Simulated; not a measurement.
Level of theory: DFT PBE, scalar-relativistic, plane waves, PAW. Several structures of Ge2Sb were relaxed, and the powder pattern of one of them was computed from 10° to 70° in 2θ (λ = 1.5406 Å; lines under 1 % are left out).

Cu Kα1 powder pattern (kinematic, no thermal factors).
| 2θ (°) | relative intensity |
| --- | --- |
| 16.08 | 47 |
| 23.61 | 3 |
| 28.70 | 55 |
| 33.63 | 84 |
| 37.49 | 23 |
| 40.56 | 100 |
| 48.30 | 30 |
| 49.63 | 4 |
| 51.24 | 9 |
| 55.66 | 6 |
| 57.15 | 16 |
| 61.29 | 7 |
| 64.85 | 49 |
| 68.05 | 5 |

Problem. Which structure gives it?
A.

```cif
data_structure
_symmetry_space_group_name_H-M 'P4/mmm'
_symmetry_Int_Tables_number 123
_cell_length_a 3.7656
_cell_length_b 3.7656
_cell_length_c 5.5065
_cell_angle_alpha 90.000
_cell_angle_beta 90.000
_cell_angle_gamma 90.000
_cell_volume 78.08
loop_
_atom_site_label
_atom_site_type_symbol
_atom_site_symmetry_multiplicity
_atom_site_Wyckoff_symbol
_atom_site_fract_x
_atom_site_fract_y
_atom_site_fract_z
_atom_site_occupancy
Ge1 Ge 2 h 0.50000 0.50000 0.25559 1
Sb1 Sb 1 a 0.00000 0.00000 0.00000 1
```

B.

```cif
data_structure
_symmetry_space_group_name_H-M 'P-3m1'
_symmetry_Int_Tables_number 164
_cell_length_a 3.2868
_cell_length_b 3.2868
_cell_length_c 7.2761
_cell_angle_alpha 90.000
_cell_angle_beta 90.000
_cell_angle_gamma 120.000
_cell_volume 68.07
loop_
_atom_site_label
_atom_site_type_symbol
_atom_site_symmetry_multiplicity
_atom_site_Wyckoff_symbol
_atom_site_fract_x
_atom_site_fract_y
_atom_site_fract_z
_atom_site_occupancy
Ge1 Ge 2 d 0.33333 0.66667 0.64021 1
Sb1 Sb 1 a 0.00000 0.00000 0.00000 1
```

C.

```cif
data_structure
_symmetry_space_group_name_H-M 'P6/mmm'
_symmetry_Int_Tables_number 191
_cell_length_a 4.9990
_cell_length_b 4.9990
_cell_length_c 3.0717
_cell_angle_alpha 90.000
_cell_angle_beta 90.000
_cell_angle_gamma 120.000
_cell_volume 66.48
loop_
_atom_site_label
_atom_site_type_symbol
_atom_site_symmetry_multiplicity
_atom_site_Wyckoff_symbol
_atom_site_fract_x
_atom_site_fract_y
_atom_site_fract_z
_atom_site_occupancy
Ge1 Ge 2 d 0.33333 0.66667 0.50000 1
Sb1 Sb 1 a 0.00000 0.00000 0.00000 1
```

Solution. A. Its strongest line, at 2θ = 40.56°, has d = λ/(2 sin θ) = 2.223 Å and is the (1 0 2) reflection of the conventional P4/mmm cell with a = 3.766 Å, c = 5.507 Å. The others have their strongest lines at 33.8° (B); 35.8° (C).

The cells needn't be stable.
